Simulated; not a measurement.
A crystal relaxed with r2SCAN in a PAW code has space group I-42d (No. 122) and a = 5.891 Å, c = 11.731 Å.

| atom | site | x | y | z |
| --- | --- | --- | --- | --- |
| Al | 4a | 0.0000 | 0.0000 | 0.0000 |
| Xx | 8d | 0.2238 | 0.2500 | 0.1250 |
| In | 4b | 0.5000 | 0.5000 | 0.0000 |

r2SCAN gives a direct gap of 1.30 eV at Γ. The HSE06 gap is direct at Γ: 1.57 eV. Meshes: r2SCAN 6×6×6, HSE06 4×4×4.

Problem. Which element is Xx?
A. P
B. Sb
C. As
D. N

Solution. C. Xx is As: an ordered 8-atom cell of AlInAs2 on the zincblende lattice (I-42d). Around Al lie 4 As at 2.46 Å; around As lie 2 Al at 2.46 Å and 2 In at 2.64 Å; around In lie 4 As at 2.64 Å.

Spin-unpolarised throughout. Whether this structure exists isn't addressed.

Spin-orbit coupling is left out, which matters wherever the heavy atoms make up the band edges.

Cost: 6 timed runs behind this (inputs of 8 atoms) took 27 s to 2.1 min of wall time each (median 76 s), on 2 threads of AMD EPYC 7R13 (Zen 3), plus one NVIDIA H100 GPU for 2 of the runs. The hosts were shared with other jobs. The program was a development build.
